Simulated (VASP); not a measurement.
Write the native input for VASP 6.6.1 that does the following.

```
Task                   : relaxation of cell and atoms
Functional             : PBEsol
Potentials or basis    : VASP PAW PBE potentials, release 64 (Cr_pv)
Cutoff                 : 600 eV
k mesh                 : 20 × 20 × 20
Occupations            : methfessel-paxton, width 0.1 eV
Spin                   : no spin polarisation
Further INCAR settings : ALGO = Normal; EDIFF = 1e-07; IBRION = 2; EDIFFG = -0.005; NSW = 40; ISIF = 3
```

The structure of Cr lies in POSCAR:

```
Cr
1.0
   -1.4000000000      1.4000000000      1.4000000000
    1.4000000000     -1.4000000000      1.4000000000
    1.4000000000      1.4000000000     -1.4000000000
Cr
1
Direct
    0.0000000000      0.0000000000      0.0000000000
```

The cell was built by a generator and needn't be a form met in nature.

The input as run:

INCAR

```
PREC = Accurate ; ENCUT = 600
EDIFF = 1E-7 ; ISMEAR = 1
SIGMA = 0.1 ; LREAL = F
LASPH = T ; NELM = 120
ALGO = Normal ; ISIF = 3
LWAVE = F ; LCHARG = F
GGA = PS ; IBRION = 2
NSW = 40 ; EDIFFG = -0.005
```

KPOINTS

```
Automatic mesh
0
Gamma
  20 20 20
```

Potentials or basis: VASP PAW PBE potentials, release 64 (Cr_pv).

Command:

```sh
$ cat potpaw_PBE.64/Cr_pv/POTCAR > POTCAR
$ mpirun -np 1 vasp_std > vasp.out
```

It gave:

```json
{
 "Relaxed volume": "11.12 Å³/atom",
 "Relaxed cell": "a = 2.435 Å, b = 2.435 Å, c = 2.435 Å, α = 109.47°, β = 109.47°, γ = 109.47°",
 "Space group after relaxing (to 0.05 Å)": "Im-3m (No. 229)",
 "Energy gained by relaxing": "1.6 meV/atom",
 "Ionic steps": "3",
 "Pressure after relaxing": "0.0 GPa",
 "Band gap on the k mesh": "none (metal or under the smearing width)"
}
```

Caveat: the PAW data sets were made with another functional, which shifts forces and pressure a little; the run has no spin polarisation.

Wall time 23 s on 1 thread of Intel(R) Xeon(R) 6975P-C (Granite Rapids), with other jobs on the host, peak memory 0.16 GiB.
